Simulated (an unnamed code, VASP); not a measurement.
**Two plane-wave programs on SiC**

INCAR

```
SYSTEM = SiC
ALGO = Fast ; DIPOL = 0.5 0.5 0.647
EDIFF = 1E-7 ; ENCUT = 520
GGA = PE ; IDIPOL = 3
ISIF = 2 ; ISMEAR = 0
IVDW = 13 ; LASPH = .True.
LCHARG = .False. ; LDIPOL = .True.
LREAL = .False. ; LWAVE = .False.
NBANDS = 26 ; NELM = 100
PREC = Accurate ; SIGMA = 0.04
```

File KPOINTS:

```
k-points
0
Gamma
  6 6 1
  0 0 0
```

File POSCAR:

```
SiC
1.0
    0.0000000000      6.2572776122      0.0000000000
   -5.4189613707     -3.1286388061      0.0000000000
    0.0000000000      0.0000000000     21.0800000000
Si C
4 4
Direct
    0.1666666667      0.3333333333      0.6463149691
    0.1657415620      0.8324537319      0.6463086075
    0.6660652315      0.3330521174      0.6470879970
    0.6657935131      0.8333781373      0.6463178207
    0.3327463020      0.1656147816      0.6473873806
    0.3327371587      0.6663914448      0.6468200765
    0.8335071697      0.1671756681      0.6473987912
    0.8319436256      0.6663675450      0.6473914468
```

Input for the unnamed code:

```yaml
crystal:
  lattice:
    - [0.0, 6.2572776122, 0.0]
    - [-5.4189613707, -3.1286388061, 0.0]
    - [0.0, 0.0, 21.08]
  atoms:
    - { symbol: Si, position: [0.1666666667, 0.3333333333, 0.6463149691] }
    - { symbol: Si, position: [0.165741562, 0.8324537319, 0.6463086075] }
    - { symbol: Si, position: [0.6660652315, 0.3330521174, 0.647087997] }
    - { symbol: Si, position: [0.6657935131, 0.8333781373, 0.6463178207] }
    - { symbol: C, position: [0.332746302, 0.1656147816, 0.6473873806] }
    - { symbol: C, position: [0.3327371587, 0.6663914448, 0.6468200765] }
    - { symbol: C, position: [0.8335071697, 0.1671756681, 0.6473987912] }
    - { symbol: C, position: [0.8319436256, 0.666367545, 0.6473914468] }
basis:
  ecutwfc: 420
kpoints:
  mp_grid: { grid: [6, 6, 1] }
hamiltonian:
  xc: pbe
  dispersion: d4
  pseudopotentials: { kind: paw, paw: { folder: soft_1 } }
scf:
  occupations: { method: gaussian, width: 0.04 }
  n_extra_bands: 8
  max_iter: 160
output:
  forces: true
  eigenvalues: true
  write_density: true
  write_potential: true
  elf: true
  volumetric_format: npy
efield:
  axis: 3
  dipole_correction: true
```

Alike in both runs: task single point; functional PBE; dispersion D4; k mesh 6 × 6 × 1; occupations gaussian, width 0.04 eV; no spin polarisation.

|  | VASP | unnamed code |
| --- | --- | --- |
| version | VASP 6.6.1 | unnamed code |
| potentials or method | VASP PAW PBE potentials, release 64 (Si, C) | scalar-relativistic, plane waves, PAW |
| plane-wave cutoff (eV) | 520 | 420 |
| valence electrons in the cell | 32 | 32 |

|  | VASP | unnamed code | unnamed code less VASP |
| --- | --- | --- | --- |
| gap on the k mesh at the Fermi level (eV) | 2.45 | 2.46 | +0.008 |
| least direct gap on the mesh (eV) | 2.45 | 2.46 | +0.008 |
| rms of the force components (eV/Å) | 0.068 | 0.068 | -0.0002 |

Atom by atom the forces differ by 0.000 eV/Å (rms over components). The unnamed code warned: «dispersion_switch_in_reach».

Run times:

|  | unnamed code | VASP |
| --- | --- | --- |
| wall time | 4.7 s | not given |
| run on | 4 threads | 1 core |
| processor | Intel Xeon Platinum 8488C (Sapphire Rapids) | Intel Xeon Platinum 8375C (Ice Lake) |
| launch command | `dft run input.yaml --threads 4 --pin off --max-ram 10240MiB --backend cpu --events-out ev --progress --plain --runs-dir out` | `mpirun -np 1 vasp_std > vasp.out` |

Each time is that of a single run on a host shared with other jobs, which can slow it. A run may also have computed things that aren't shown. The unnamed code was a development build. These times show the scale of the cost.
